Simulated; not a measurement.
Input

```yaml
crystal:
  lattice:
    - [14.0, 0.0, 0.0]
    - [0.0, 14.4, 0.0]
    - [0.0, 0.0, 14.8]
  atoms:
    - { symbol: V, position: [0.5, 0.5, 0.5], spin: 3.0 }
  symmetry: { detect: false, time_reversal: true }
hamiltonian:
  xc: blyp
  pseudopotentials:
    kind: paw
    paw:
      V: "pseudopotentials/V.paw"
basis:
  ecutwfc: 420
  fft_grid_basis: typed
kpoints:
  mp_grid: { grid: [1, 1, 1], shift: [0, 0, 0] }
magnetization:
  spin_polarized: true
scf:
  occupations: { method: fermi_dirac, width: 0.01 }
```

Output

```
Engine: dft, aarch64-unknown-linux-gnu
Pseudopotentials: kind: paw
Pseudopotential: V, paw, valence charge 13, recommended cutoff 420 eV (normal) 
Functional definition: BLYP
  parameter beta = 0.0042
  parameter a = 0.04918
  parameter b = 0.132
  parameter c = 0.2533
  parameter d = 0.349
  exchange = b88_x(beta = beta)
  correlation = lyp_c(a = a, b = b, c = c, d = d)
Crystal: 1 atoms, lattice volume = 2983.680 Å³
Basis set: ecut = 420 eV, 58327 PW (Γ), exchange–correlation on 192×200×200 points (8 copies of the dense FFT grid, shifted against one another)
Bands: 12, of which v1, the nominal top of the filled ones, is band 7 counted from 1 (6 counted from 0)
Symmetry: 1 space group operations
k-points: 1
Non-local potential: V, projectors of the file, l = 0: 3, l = 1: 2, l = 2: 3, l = 3: 1
PAW form: soft (Blöchl's): semilocal exchange-correlation on the pseudo side does not see the compensation charge
PAW frozen core: V, regenerated for the run's functional, and the local potential with it (the file was generated under x = pbe(κ = 0.804, μ = 0.2195149727645171), c = pbe(β = 0.06672455060314922))
PAW one-centre angular grid: V, 590 points (default); XC on 64 Gauss nodes
Initial density: superposition of atomic densities (neutral atoms: chi_scale 0, normalization atom)
Starting moments: Σ|m| = 3 μB on 1 of 1 site
Initial wavefunctions: pseudopotential atomic-orbital guess
Functional: x = b88, c = lyp
SCF iter   1: F=—  HF=-2913.370554 eV  |F-HF|=—  |Δ(HF+E_count)|=         —  Δρ=1.01e-2 (↑1.01e-2 ↓2.17e-3)  dr2=3.46e0  dr2_m=8.54e-1  M=4.772 μB ∫|m|=4.777 μB  β_m=0.30  ethr=3.10e-3  ⟨swp⟩=6.5  Hψ=172  notcnv=0
Mixer restart at iter 1: flushing history
spin=Collinear: Resta preconditioning applied to the charge; magnetization (m = ρ↑ − ρ↓) channel mixes plain (no charge-response kernel on spin).
SCF iter   2: F=—  HF=-2913.970798 eV  |F-HF|=—  |Δ(HF+E_count)|=   6.00e-1  Δρ=1.52e-3 (↑1.52e-3 ↓1.15e-3)  dr2=8.94e-2  dr2_m=1.06e-2  M=3.946 μB ∫|m|=3.950 μB  β_m=0.29  ethr=3.10e-3  ⟨swp⟩=4.0  Hψ=81  notcnv=0  defer=2
SCF iter   3: F=—  HF=-2914.529002 eV  |F-HF|=—  |Δ(HF+E_count)|=         —  Δρ=5.23e-3 (↑5.23e-3 ↓5.73e-4)  dr2=2.20e-1  dr2_m=1.82e-1  M=3.741 μB ∫|m|=3.748 μB  β_m=1.00  ethr=6.87e-4  ⟨swp⟩=3.0  Hψ=54  notcnv=0  defer=2  κ⁻¹=1.0e0(r=1)
...
SCF 3 converged in 6 iterations: F = -2914.224973 eV  dr2 = 7.78e-9
From beside the converged state, stage 3: an SCF sets out from a point there. Its free energy F lies at F - F(close) = +9.981e-1 eV
SCF iter   1: F=—  HF=-2915.412420 eV  |F-HF|=—  |Δ(HF+E_count)|=         —  Δρ=2.03e-2 (↑2.03e-2 ↓2.52e-3)  dr2=1.50e1  dr2_m=2.61e0  M=5.000 μB ∫|m|=5.007 μB  ethr=7.69e-6  ⟨swp⟩=3.0  Hψ=316  notcnv=0
SCF iter   2: F=—  HF=-2915.256430 eV  |F-HF|=—  |Δ(HF+E_count)|=   1.56e-1  Δρ=8.99e-3 (↑8.99e-3 ↓2.36e-3)  dr2=3.28e0  dr2_m=3.27e-1  M=3.000 μB ∫|m|=3.026 μB  ethr=7.69e-6  ⟨swp⟩=6.5  Hψ=343  notcnv=0
spin=Collinear: Resta preconditioning applied to the charge; magnetization (m = ρ↑ − ρ↓) channel mixes plain (no charge-response kernel on spin).
SCF iter   3: F=—  HF=-2915.584218 eV  |F-HF|=—  |Δ(HF+E_count)|=   3.28e-1  Δρ=2.12e-2 (↑2.12e-2 ↓2.33e-3)  dr2=1.57e1  dr2_m=3.20e0  M=5.000 μB ∫|m|=5.008 μB  ethr=7.69e-6  ⟨swp⟩=8.5  Hψ=287  notcnv=0
SCF iter   4: F=—  HF=-2915.208850 eV  |F-HF|=—  |Δ(HF+E_count)|=   3.75e-1  Δρ=2.04e-2 (↑2.04e-2 ↓2.30e-3)  dr2=1.45e1  dr2_m=3.03e0  M=5.000 μB ∫|m|=5.008 μB  ethr=7.69e-6  ⟨swp⟩=5.5  Hψ=169  notcnv=0
SCF iter   5: F=—  HF=-2914.261997 eV  |F-HF|=—  |Δ(HF+E_count)|=   9.47e-1  Δρ=4.06e-3 (↑4.06e-3 ↓8.47e-4)  dr2=4.73e-1  dr2_m=1.35e-1  M=4.871 μB ∫|m|=4.876 μB  ethr=7.69e-6  ⟨swp⟩=9.5  Hψ=224  notcnv=0
SCF iter   6: F=—  HF=-2914.259365 eV  |F-HF|=—  |Δ(HF+E_count)|=   2.63e-3  Δρ=9.39e-4 (↑9.39e-4 ↓1.99e-4)  dr2=1.92e-2  dr2_m=7.61e-3  M=4.383 μB ∫|m|=4.388 μB  ethr=7.69e-6  ⟨swp⟩=6.5  Hψ=206  notcnv=0
SCF iter   7: F=—  HF=-2914.265398 eV  |F-HF|=—  |Δ(HF+E_count)|=   6.03e-3  Δρ=6.20e-5 (↑6.20e-5 ↓2.38e-5)  dr2=1.17e-4  dr2_m=1.35e-5  M=4.308 μB ∫|m|=4.316 μB  ethr=7.69e-6  ⟨swp⟩=6.5  Hψ=178  notcnv=0
SCF iter   8: F=—  HF=-2914.265408 eV  |F-HF|=—  |Δ(HF+E_count)|=   9.66e-6  Δρ=5.37e-6 (↑5.37e-6 ↓4.40e-6)  dr2=1.62e-6  dr2_m=2.59e-7  M=4.325 μB ∫|m|=4.333 μB  ethr=8.97e-7  ⟨swp⟩=4.5  Hψ=158  notcnv=0
SCF iter   9: F=-2914.265409 eV  HF=-2914.265409 eV  |F-HF|=1.07e-9  |Δ(HF+E_count)|=   8.73e-7  Δρ=9.25e-7 (↑9.25e-7 ↓9.00e-7)  dr2=2.25e-8  dr2_m=8.81e-9  M=4.327 μB ∫|m|=4.335 μB  ethr=7.69e-10  ⟨swp⟩=2.5  Hψ=86  notcnv=0
SCF iter  10: F=-2914.265409 eV  HF=-2914.265409 eV  |F-HF|=1.46e-9  |Δ(HF+E_count)|=  8.69e-11  Δρ=9.34e-7 (↑9.34e-7 ↓8.99e-7)  dr2=2.29e-8  dr2_m=8.85e-9  M=4.327 μB ∫|m|=4.335 μB  ethr=1.73e-10  ⟨swp⟩=1.5  Hψ=94  notcnv=0
SCF 4 converged in 10 iterations: F = -2914.265409 eV  dr2 = 2.29e-8
the search or the solves at the SCF's close seem to have found levels that the self-consistency loop had missed (the run counts 1). By its estimate they hold under 1e-12 electrons; where the run keeps them, the occupations were computed again with them
SCF converged after 15 iterations
Magnetization: 4.3267 μB (8.6634 up, 4.3366 down)
Absolute magnetization: 4.3324 μB (∫|ρ↑−ρ↓|, with the PAW one-centre terms)
Spin contamination: 0.0043 ħ² per cell (⟨S²⟩ above its minimum at these occupations)
Per-site moments (μB) at R_I (Å): [(4.326742483230923, 5.775)]
Free energy (F): -2914.265409 eV
Harris-Foulkes:  -2914.265409 eV  (|F-HF|=2.82e-8)
Internal energy: -2914.252620 eV  (E = F + TS)
E sigma→0 (E₀):  -2914.259014 eV
Entropy (-TS):   -0.012789 eV (-12.789 meV/atom)
Fermi energy:    -3.192888 eV
--- Per-component energies (eV) ---
  E_band       = -393.442555
  E_kinetic    = 329.642888
  E_local      = -3111.253547  (includes V_loc(G=0)·N_el)
  E_nonlocal   = -34.037220
  E_hartree    = 1391.433822
  E_xc         = -122.772426
  E_vxc        = -154.434632  (∫ρ·V_xc dr)
  E_paw        = -1127.662972  (= ΣΔE_a)
  E_vpaw       = -206.240879  (= ΣTr[D̂ρ^β])
  E_aug_tail   = 0.000272  (compensation charges beyond the density's cutoff)
  E_ewald      = -239.619320
  E_core_change = 0.015883  (= ΣΔE_core)
  E_smearing   = -0.012789  (= −TS)
  E_closure    = 0.000000  (closes the sum)
  Σ components = -2914.265409   (vs F -2914.265409, Δ=0.00e0)
--- Band table (eV) ---
  k-point 0 ↑: bands = ["-67.8406", "-42.0002", "-41.7284", "-41.7283", "-4.1809", "-3.9075", "-3.9074", "-3.4836", "-3.1997", "-3.1028", "-1.0943", "-1.0556"]
  k-point 0 ↓: bands = ["-64.8317", "-39.4480", "-38.5955", "-38.5953", "-3.1861", "-1.7673", "-1.0615", "-1.0609", "-0.9958", "-0.7945", "-0.6516", "-0.5383"]
```

Command:

```sh
dft run input.yaml --threads 4 --pin off --max-ram 8192MiB --backend cpu --events-out ev --progress --plain --runs-dir out
```

On 4 threads of Arm Neoverse V1 (shared host) this took about 180 s of wall time and 680 s of CPU time, with 1.8 GiB at the peak.
